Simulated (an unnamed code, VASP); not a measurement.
# Cross-check of InP (F-43m) between VASP and the unnamed code

One calculation is typed for both programs; each brings its own data sets. How far apart do they land? The cell is taken from a series of runs on this material, whose earlier steps may have relaxed, scaled, displaced or heated it; both programs get it as it stands.

Method: plane waves, with VASP 6.6.1 beside it; r2SCAN, in the unnamed code.

## 1. The structure

The structure is cubic, space group F-43m (No. 216). Conventional cell: a = 5.908 Å, b = 5.908 Å, c = 5.908 Å, α = 90.00°, β = 90.00°, γ = 90.00°. In has 4 P at 2.56 Å nearest. Nearest to P lie 4 In at 2.56 Å. Farther neighbours are not listed.

Structure file:

```xyz
2
Lattice="0.0000 2.9538 2.9538 2.9538 0.0000 2.9538 2.9538 2.9538 0.0000" Properties=species:S:1:pos:R:3 pbc="T T T"
In    0.0000    0.0000    0.0000
P     1.4769    1.4769    1.4769
```

## 2. VASP: single point, r2SCAN

With cell and atoms fixed, the geometry can't cause a difference; cores, projectors, grids and the points listed under the comparison can.

Lines of VASP's logs that name or quote its potential files are left out.

Input file INCAR:

```
SYSTEM = InP
PREC = Accurate
ENCUT = 440
EDIFF = 1E-06
NELM = 120
ISMEAR = 0
SIGMA = 0.01
LREAL = .FALSE.
ALGO = Normal
METAGGA = R2SCAN
LASPH = .TRUE.
NBANDS = 15
LORBIT = 11
LWAVE = .FALSE.
LCHARG = .FALSE.
ISIF = 2
ISYM = 2
GGA_COMPAT = .FALSE.
EFERMI = MIDGAP
LMIXTAU = .TRUE.
```

Input file POSCAR:

```
InP
1.0
    0.0000000000      2.9537773300      2.9537773300
    2.9537773300      0.0000000000      2.9537773300
    2.9537773300      2.9537773300      0.0000000000
In P
1 1
Direct
    0.0000000000      0.0000000000      0.0000000000
    0.2500000000      0.2500000000      0.2500000000
```

Input file KPOINTS:

```
Points of the shifted mesh
216
Reciprocal
 0.0833333333  0.0833333333  0.0833333333 1
 0.0833333333  0.0833333333  0.2500000000 1
 0.0833333333  0.0833333333  0.4166666667 1
 0.0833333333  0.0833333333  0.5833333333 1
 0.0833333333  0.0833333333  0.7500000000 1
 0.0833333333  0.0833333333  0.9166666667 1
 0.0833333333  0.2500000000  0.0833333333 1
 0.0833333333  0.2500000000  0.2500000000 1
 0.0833333333  0.2500000000  0.4166666667 1
 0.0833333333  0.2500000000  0.5833333333 1
 0.0833333333  0.2500000000  0.7500000000 1
 0.0833333333  0.2500000000  0.9166666667 1
 0.0833333333  0.4166666667  0.0833333333 1
 0.0833333333  0.4166666667  0.2500000000 1
 0.0833333333  0.4166666667  0.4166666667 1
 0.0833333333  0.4166666667  0.5833333333 1
 0.0833333333  0.4166666667  0.7500000000 1
 0.0833333333  0.4166666667  0.9166666667 1
 0.0833333333  0.5833333333  0.0833333333 1
 0.0833333333  0.5833333333  0.2500000000 1
 0.0833333333  0.5833333333  0.4166666667 1
 0.0833333333  0.5833333333  0.5833333333 1
 0.0833333333  0.5833333333  0.7500000000 1
 0.0833333333  0.5833333333  0.9166666667 1
 0.0833333333  0.7500000000  0.0833333333 1
 0.0833333333  0.7500000000  0.2500000000 1
 0.0833333333  0.7500000000  0.4166666667 1
 0.0833333333  0.7500000000  0.5833333333 1
 0.0833333333  0.7500000000  0.7500000000 1
 0.0833333333  0.7500000000  0.9166666667 1
 0.0833333333  0.9166666667  0.0833333333 1
 0.0833333333  0.9166666667  0.2500000000 1
 0.0833333333  0.9166666667  0.4166666667 1
 0.0833333333  0.9166666667  0.5833333333 1
 0.0833333333  0.9166666667  0.7500000000 1
 0.0833333333  0.9166666667  0.9166666667 1
 0.2500000000  0.0833333333  0.0833333333 1
 0.2500000000  0.0833333333  0.2500000000 1
 0.2500000000  0.0833333333  0.4166666667 1
 0.2500000000  0.0833333333  0.5833333333 1
 0.2500000000  0.0833333333  0.7500000000 1
 0.2500000000  0.0833333333  0.9166666667 1
 0.2500000000  0.2500000000  0.0833333333 1
 0.2500000000  0.2500000000  0.2500000000 1
 0.2500000000  0.2500000000  0.4166666667 1
 0.2500000000  0.2500000000  0.5833333333 1
 0.2500000000  0.2500000000  0.7500000000 1
 0.2500000000  0.2500000000  0.9166666667 1
 0.2500000000  0.4166666667  0.0833333333 1
 0.2500000000  0.4166666667  0.2500000000 1
 0.2500000000  0.4166666667  0.4166666667 1
 0.2500000000  0.4166666667  0.5833333333 1
 0.2500000000  0.4166666667  0.7500000000 1
 0.2500000000  0.4166666667  0.9166666667 1
 0.2500000000  0.5833333333  0.0833333333 1
 0.2500000000  0.5833333333  0.2500000000 1
 0.2500000000  0.5833333333  0.4166666667 1
 0.2500000000  0.5833333333  0.5833333333 1
 0.2500000000  0.5833333333  0.7500000000 1
 0.2500000000  0.5833333333  0.9166666667 1
 0.2500000000  0.7500000000  0.0833333333 1
 0.2500000000  0.7500000000  0.2500000000 1
 0.2500000000  0.7500000000  0.4166666667 1
 0.2500000000  0.7500000000  0.5833333333 1
 0.2500000000  0.7500000000  0.7500000000 1
 0.2500000000  0.7500000000  0.9166666667 1
 0.2500000000  0.9166666667  0.0833333333 1
 0.2500000000  0.9166666667  0.2500000000 1
 0.2500000000  0.9166666667  0.4166666667 1
 0.2500000000  0.9166666667  0.5833333333 1
 0.2500000000  0.9166666667  0.7500000000 1
 0.2500000000  0.9166666667  0.9166666667 1
 0.4166666667  0.0833333333  0.0833333333 1
 0.4166666667  0.0833333333  0.2500000000 1
 0.4166666667  0.0833333333  0.4166666667 1
 0.4166666667  0.0833333333  0.5833333333 1
 0.4166666667  0.0833333333  0.7500000000 1
 0.4166666667  0.0833333333  0.9166666667 1
 0.4166666667  0.2500000000  0.0833333333 1
 0.4166666667  0.2500000000  0.2500000000 1
 0.4166666667  0.2500000000  0.4166666667 1
 0.4166666667  0.2500000000  0.5833333333 1
 0.4166666667  0.2500000000  0.7500000000 1
 0.4166666667  0.2500000000  0.9166666667 1
 0.4166666667  0.4166666667  0.0833333333 1
 0.4166666667  0.4166666667  0.2500000000 1
 0.4166666667  0.4166666667  0.4166666667 1
 0.4166666667  0.4166666667  0.5833333333 1
 0.4166666667  0.4166666667  0.7500000000 1
 0.4166666667  0.4166666667  0.9166666667 1
 0.4166666667  0.5833333333  0.0833333333 1
 0.4166666667  0.5833333333  0.2500000000 1
 0.4166666667  0.5833333333  0.4166666667 1
 0.4166666667  0.5833333333  0.5833333333 1
 0.4166666667  0.5833333333  0.7500000000 1
 0.4166666667  0.5833333333  0.9166666667 1
 0.4166666667  0.7500000000  0.0833333333 1
 0.4166666667  0.7500000000  0.2500000000 1
 0.4166666667  0.7500000000  0.4166666667 1
 0.4166666667  0.7500000000  0.5833333333 1
 0.4166666667  0.7500000000  0.7500000000 1
 0.4166666667  0.7500000000  0.9166666667 1
 0.4166666667  0.9166666667  0.0833333333 1
 0.4166666667  0.9166666667  0.2500000000 1
 0.4166666667  0.9166666667  0.4166666667 1
 0.4166666667  0.9166666667  0.5833333333 1
 0.4166666667  0.9166666667  0.7500000000 1
 0.4166666667  0.9166666667  0.9166666667 1
 0.5833333333  0.0833333333  0.0833333333 1
 0.5833333333  0.0833333333  0.2500000000 1
 0.5833333333  0.0833333333  0.4166666667 1
 0.5833333333  0.0833333333  0.5833333333 1
 0.5833333333  0.0833333333  0.7500000000 1
 0.5833333333  0.0833333333  0.9166666667 1
 0.5833333333  0.2500000000  0.0833333333 1
 0.5833333333  0.2500000000  0.2500000000 1
 0.5833333333  0.2500000000  0.4166666667 1
 0.5833333333  0.2500000000  0.5833333333 1
 0.5833333333  0.2500000000  0.7500000000 1
 0.5833333333  0.2500000000  0.9166666667 1
 0.5833333333  0.4166666667  0.0833333333 1
 0.5833333333  0.4166666667  0.2500000000 1
 0.5833333333  0.4166666667  0.4166666667 1
 0.5833333333  0.4166666667  0.5833333333 1
 0.5833333333  0.4166666667  0.7500000000 1
 0.5833333333  0.4166666667  0.9166666667 1
 0.5833333333  0.5833333333  0.0833333333 1
 0.5833333333  0.5833333333  0.2500000000 1
 0.5833333333  0.5833333333  0.4166666667 1
 0.5833333333  0.5833333333  0.5833333333 1
 0.5833333333  0.5833333333  0.7500000000 1
 0.5833333333  0.5833333333  0.9166666667 1
 0.5833333333  0.7500000000  0.0833333333 1
 0.5833333333  0.7500000000  0.2500000000 1
 0.5833333333  0.7500000000  0.4166666667 1
 0.5833333333  0.7500000000  0.5833333333 1
 0.5833333333  0.7500000000  0.7500000000 1
 0.5833333333  0.7500000000  0.9166666667 1
 0.5833333333  0.9166666667  0.0833333333 1
 0.5833333333  0.9166666667  0.2500000000 1
 0.5833333333  0.9166666667  0.4166666667 1
 0.5833333333  0.9166666667  0.5833333333 1
 0.5833333333  0.9166666667  0.7500000000 1
 0.5833333333  0.9166666667  0.9166666667 1
 0.7500000000  0.0833333333  0.0833333333 1
 0.7500000000  0.0833333333  0.2500000000 1
 0.7500000000  0.0833333333  0.4166666667 1
 0.7500000000  0.0833333333  0.5833333333 1
 0.7500000000  0.0833333333  0.7500000000 1
 0.7500000000  0.0833333333  0.9166666667 1
 0.7500000000  0.2500000000  0.0833333333 1
 0.7500000000  0.2500000000  0.2500000000 1
 0.7500000000  0.2500000000  0.4166666667 1
 0.7500000000  0.2500000000  0.5833333333 1
 0.7500000000  0.2500000000  0.7500000000 1
 0.7500000000  0.2500000000  0.9166666667 1
 0.7500000000  0.4166666667  0.0833333333 1
 0.7500000000  0.4166666667  0.2500000000 1
 0.7500000000  0.4166666667  0.4166666667 1
 0.7500000000  0.4166666667  0.5833333333 1
 0.7500000000  0.4166666667  0.7500000000 1
 0.7500000000  0.4166666667  0.9166666667 1
 0.7500000000  0.5833333333  0.0833333333 1
 0.7500000000  0.5833333333  0.2500000000 1
 0.7500000000  0.5833333333  0.4166666667 1
 0.7500000000  0.5833333333  0.5833333333 1
 0.7500000000  0.5833333333  0.7500000000 1
 0.7500000000  0.5833333333  0.9166666667 1
 0.7500000000  0.7500000000  0.0833333333 1
 0.7500000000  0.7500000000  0.2500000000 1
 0.7500000000  0.7500000000  0.4166666667 1
 0.7500000000  0.7500000000  0.5833333333 1
 0.7500000000  0.7500000000  0.7500000000 1
 0.7500000000  0.7500000000  0.9166666667 1
 0.7500000000  0.9166666667  0.0833333333 1
 0.7500000000  0.9166666667  0.2500000000 1
 0.7500000000  0.9166666667  0.4166666667 1
 0.7500000000  0.9166666667  0.5833333333 1
 0.7500000000  0.9166666667  0.7500000000 1
 0.7500000000  0.9166666667  0.9166666667 1
 0.9166666667  0.0833333333  0.0833333333 1
 0.9166666667  0.0833333333  0.2500000000 1
 0.9166666667  0.0833333333  0.4166666667 1
 0.9166666667  0.0833333333  0.5833333333 1
 0.9166666667  0.0833333333  0.7500000000 1
 0.9166666667  0.0833333333  0.9166666667 1
 0.9166666667  0.2500000000  0.0833333333 1
 0.9166666667  0.2500000000  0.2500000000 1
 0.9166666667  0.2500000000  0.4166666667 1
 0.9166666667  0.2500000000  0.5833333333 1
 0.9166666667  0.2500000000  0.7500000000 1
 0.9166666667  0.2500000000  0.9166666667 1
 0.9166666667  0.4166666667  0.0833333333 1
 0.9166666667  0.4166666667  0.2500000000 1
 0.9166666667  0.4166666667  0.4166666667 1
 0.9166666667  0.4166666667  0.5833333333 1
 0.9166666667  0.4166666667  0.7500000000 1
 0.9166666667  0.4166666667  0.9166666667 1
 0.9166666667  0.5833333333  0.0833333333 1
 0.9166666667  0.5833333333  0.2500000000 1
 0.9166666667  0.5833333333  0.4166666667 1
 0.9166666667  0.5833333333  0.5833333333 1
 0.9166666667  0.5833333333  0.7500000000 1
 0.9166666667  0.5833333333  0.9166666667 1
 0.9166666667  0.7500000000  0.0833333333 1
 0.9166666667  0.7500000000  0.2500000000 1
 0.9166666667  0.7500000000  0.4166666667 1
 0.9166666667  0.7500000000  0.5833333333 1
 0.9166666667  0.7500000000  0.7500000000 1
 0.9166666667  0.7500000000  0.9166666667 1
 0.9166666667  0.9166666667  0.0833333333 1
 0.9166666667  0.9166666667  0.2500000000 1
 0.9166666667  0.9166666667  0.4166666667 1
 0.9166666667  0.9166666667  0.5833333333 1
 0.9166666667  0.9166666667  0.7500000000 1
 0.9166666667  0.9166666667  0.9166666667 1
```

Potentials, in the order of the species: In_d and P (PBE family, release 64).

Started as:

```
$ mpirun -np 1 vasp_std
```

Numbers of over 12 decimals in the logs are rounded to 6 here.

Output:

```text
[banner, memory and clock lines left out]
running    1 mpi-ranks, on    1 nodes
 distrk:  each k-point on    1 cores,    1 groups
 distr:  one band on    1 cores,    1 groups

 POSCAR found type information on POSCAR InP
 POSCAR found :  2 types and       2 ions
|                                                                             |
|               ----> ADVICE to this user running VASP <----                  |
|                                                                             |
|     You enforced a specific xc type in the INCAR file but a different       |
|     [... a line on the potential file left out ...]
|     I HOPE YOU KNOW WHAT YOU ARE DOING!                                     |
|                                                                             |

 LDA part: xc-table for (None), standard interpolation
 POSCAR, INCAR and KPOINTS ok, starting setup
 FFT: planning ... GRIDC
 FFT: planning ... GRID_SOFT
 FFT: planning ... GRID
 WAVECAR not read
 entering main loop
       N       E                     dE             d eps       ncg     rms          rms(c)
DAV:   1     0.835229112688E+02    0.83523E+02   -0.78657E+03  6494   0.120E+03
DAV:   2    -0.284910055889E+02   -0.11201E+03   -0.10774E+03  7145   0.294E+02
DAV:   3    -0.357001241319E+02   -0.72091E+01   -0.71742E+01  8391   0.784E+01
DAV:   4    -0.358945162805E+02   -0.19439E+00   -0.19433E+00  8576   0.139E+01
DAV:   5    -0.359037846637E+02   -0.92684E-02   -0.92682E-02  9789   0.251E+00    0.725E+00
DAV:   6    -0.322851804380E+02    0.36186E+01   -0.20979E+00  8223   0.334E+01    0.393E+00
DAV:   7    -0.323019969326E+02   -0.16816E-01   -0.64197E-01  7376   0.110E+01    0.233E+00
DAV:   8    -0.322267007699E+02    0.75296E-01   -0.33000E-01  6578   0.692E+00    0.133E+00
DAV:   9    -0.322345059750E+02   -0.78052E-02   -0.26332E-01  6508   0.507E+00    0.548E-01
DAV:  10    -0.322001603394E+02    0.34346E-01   -0.28823E-02  6669   0.156E+00    0.212E-01
DAV:  11    -0.322967297304E+02   -0.96569E-01   -0.64482E-02  6480   0.232E+00    0.183E-01
DAV:  12    -0.322950364211E+02    0.16933E-02   -0.22124E-03  9251   0.503E-01    0.764E-02
DAV:  13    -0.322981549709E+02   -0.31185E-02   -0.16644E-03  6914   0.410E-01    0.588E-02
DAV:  14    -0.322978956756E+02    0.25930E-03   -0.21778E-04  8594   0.174E-01    0.395E-02
DAV:  15    -0.322982233489E+02   -0.32767E-03   -0.17405E-04  6795   0.136E-01    0.175E-02
DAV:  16    -0.322982326671E+02   -0.93182E-05   -0.13793E-05  7824   0.355E-02    0.149E-02
DAV:  17    -0.322982355326E+02   -0.28655E-05   -0.96063E-07  6939   0.106E-02    0.192E-02
DAV:  18    -0.322982354300E+02    0.10258E-06   -0.20951E-06  7068   0.146E-02
   1 F= -.32298235E+02 E0= -.32298235E+02  d E =0.000000E+00
```

OUTCAR, selected parts (step 2):

```text
ion  position               nearest neighbor table
   1  0.000  0.000  0.000-   2 2.56   2 2.56   2 2.56   2 2.56
   2  0.250  0.250  0.250-   1 2.56   1 2.56   1 2.56   1 2.56

  LATTYP: Found a face centered cubic cell.
 ALAT       =     5.9075546600

 Subroutine GETGRP returns: Found 24 space group operations
 (whereof 24 operations were pure point group operations)

The static configuration has the point symmetry T_d .

   k-points           NKPTS =    216   k-points in BZ     NKDIM =    216   number of bands    NBANDS=     15

   dimension x,y,z NGX =    30 NGY =   30 NGZ =   30
   dimension x,y,z NGXF=    60 NGYF=   60 NGZF=   60

   ENCUT  =  440.0 eV  32.34 Ry    5.69 a.u.   7.14  7.14  7.14*2*pi/ulx,y,z

   NELECT =      18.0000    total number of electrons

 k-points in reciprocal lattice and weights: Points of the shifted mesh
   0.08333333  0.08333333  0.08333333       0.005
   0.08333333  0.08333333  0.25000000       0.005
   0.08333333  0.08333333  0.41666667       0.005
   0.08333333  0.08333333  0.58333333       0.005
   0.08333333  0.08333333  0.75000000       0.005
   0.08333333  0.08333333  0.91666667       0.005
   0.08333333  0.25000000  0.08333333       0.005
   0.08333333  0.25000000  0.25000000       0.005
   0.08333333  0.25000000  0.41666667       0.005
[...]
0.91666667  0.91666667  0.75000000       0.005
   0.91666667  0.91666667  0.91666667       0.005

 average (electrostatic) potential at core
       1-101.4611       2 -85.9817

 E-fermi :   5.5307

 k-point     1 :       0.0833    0.0833    0.0833
  band No.  band energies     occupation
    ...
      5      -9.6911      2.00000
      6      -7.0014      2.00000
      7       3.8928      2.00000
      8       4.6657      2.00000
      9       4.6657      2.00000
     10       6.3957      0.00000
     11       9.2208      0.00000
     12       9.3278      0.00000
     13       9.3278      0.00000
     14      14.1798      0.00000
    ...

 k-point     2 :       0.0833    0.0833    0.2500
  band No.  band energies     occupation
    ...
      5      -9.6865      2.00000
      6      -6.5874      2.00000
      7       2.0721      2.00000
      8       3.8222      2.00000
      9       4.4773      2.00000
     10       7.2513      0.00000
     11       9.4174      0.00000
     12       9.6523      0.00000
     13      10.2751      0.00000
     14      13.2050      0.00000
    ...

 k-point     3 :       0.0833    0.0833    0.4167
  band No.  band energies     occupation
    ...
      5      -9.6812      2.00000
      6      -5.7444      2.00000
      7      -0.1318      2.00000
      8       3.3479      2.00000
      9       3.9640      2.00000
     10       7.1075      0.00000
     11       9.9044      0.00000
     12      10.0227      0.00000
     13      11.5459      0.00000
     14      13.9813      0.00000
    ...

  Total       -0.0190615     -0.0190615     -0.0190615      0.0000000      0.0000000     -0.0000000
  in kB       -0.5925220     -0.5925220     -0.5925220      0.0000000      0.0000000     -0.0000000
  external PRESSURE =      -0.5925220 kB  Pullay stress =       0.0000000 kB

  energy-cutoff  :      440.00
  volume of cell :       51.54
      direct lattice vectors                 reciprocal lattice vectors
     0.000000000  2.953777330  2.953777330    -0.169274777  0.169274777  0.169274777
     2.953777330  0.000000000  2.953777330     0.169274777 -0.169274777  0.169274777
     2.953777330  2.953777330  0.000000000     0.169274777  0.169274777 -0.169274777

 POSITION                                       TOTAL-FORCE (eV/Angst)
 -----------------------------------------------------------------------------------
      0.00000      0.00000      0.00000         0.000000     -0.000000     -0.000000
      1.47689      1.47689      1.47689        -0.000000      0.000000      0.000000
 -----------------------------------------------------------------------------------
    total drift:                               -0.000000     -0.000000     -0.000000

  FREE ENERGIE OF THE ION-ELECTRON SYSTEM (eV)
  ---------------------------------------------------
  free  energy   TOTEN  =       -32.2982354300 eV

  energy  without entropy=      -32.2982354300  energy(sigma->0) =      -32.29823543

 total charge
# of ion       s       p       d       tot
------------------------------------------
    1        0.816   0.779   9.900  11.495
    2        1.019   1.503   0.000   2.522
--------------------------------------------------
tot          1.835   2.283   9.900  14.017

[... 3 further parts left out ...]
```

The run ends at a pressure of -0.06 GPa.

(Continued in part 2 of 2.)

[Lines on the potential files, build, host, timing and source positions are cut from VASP's logs without a mark.]

[Logs are printed without paths, hosts, clocks, repeated set-up lines and the standing remarks that a program may print on its own settings, such as how far it seeks lower states.]

[Hosts, paths, dates, database ids (printed as entryN), source tags and the programs' standing remarks are cut or masked in the printed files.]

[VASP runs that did not converge can be left out without a line of their own.]
